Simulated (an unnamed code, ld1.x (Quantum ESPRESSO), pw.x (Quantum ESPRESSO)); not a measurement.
**From atom to crystal: RRKJ potential for Cl**

```json
{
 "Element": "Cl",
 "Generator": "ld1.x (Quantum ESPRESSO) 7.5",
 "Type": "norm-conserving RRKJ (Kleinman–Bylander form)",
 "Functional": "LDA (PW92)",
 "Relativity": "scalar-relativistic",
 "Frozen core": "[Ne]",
 "Valence charge": "7",
 "Reference configuration": "3s2 3p5",
 "Partial waves": "3s (bound): rc 1.15 bohr; 3d channel at -0.1 Ry: rc 1.00 bohr; 3p (bound): rc 1.15 bohr",
 "Local potential": "the p channel",
 "Core correction": "a·sin(br)/r model core inside 0.95 bohr"
}
```

Atomic tests: cutoffs needed: 70 Ry and 140 Ry (the cutoffs (Ry, on a coarse ladder) from which the occupation-weighted sum of valence levels, in a spherical-Bessel basis at the reference potential, stays within 10 and 1 mRy of its value at 400 Ry); ghost test: no extra level below or beside the all-electron valence levels (s, d, p, f tested) (spherical-Bessel basis up to 400 Ry, 20 bohr box); largest excitation error: +82 meV (all-electron minus pseudo) for 3s2 3p2, out of 7 test configurations.

Crystal test: sc Cl in pw.x 7.5, no spin, 12³ k-points, Fermi–Dirac smearing 0.01 Ry, cutoffs 170/680 Ry. The reference is all-electron LAPW (unnamed code) with the same functional, mesh and smearing; V0 and B0 come from Birch–Murnaghan fits to the pressures at five volumes. Errors are pseudo minus all-electron; Δ is the rms difference of the E(V) curves that follow from these fits, minima aligned, over ±6 % about the mean V0. Mesh and smearing are coarse, so the numbers serve the comparison and aren't converged zero-temperature values; the lattice is a test structure that the element need not adopt.

| V (Å³/atom) | P all-electron (GPa) | P pseudo (GPa) |
| --- | --- | --- |
| 19.815 | 2.96 | 2.82 |
| 20.337 | 1.33 | 1.21 |
| 20.858 | -0.07 | -0.19 |
| 21.379 | -1.27 | -1.38 |
| 21.901 | -2.30 | -2.40 |

All-electron: a0 = 2.751 Å (V0 = 20.83 Å³/atom), B0 = 52.2 GPa.

Pseudopotential: mean pressure error (GPa): -0.12; a0 (Å): 2.749; a0 error (%): -0.07; B0 error (%): +0.5; Δ (meV/atom): 0.5.

**Question.** At the middle volume, how do free energy and pressure move when the wave cutoff is lowered (ecutrho kept at four times it)?

**Answer.**

```csv
cutoff (Ry),shift of F (meV/atom),shift of P (GPa)
76,+59.4,-1.82
102,+21.5,+0.01
136,+8.5,-0.33
```

The run at the middle volume (84 k-points, 6 iterations) took about 50 s on one core of a shared host (Neoverse-V1, 32 threads, 247 GiB, load 12).
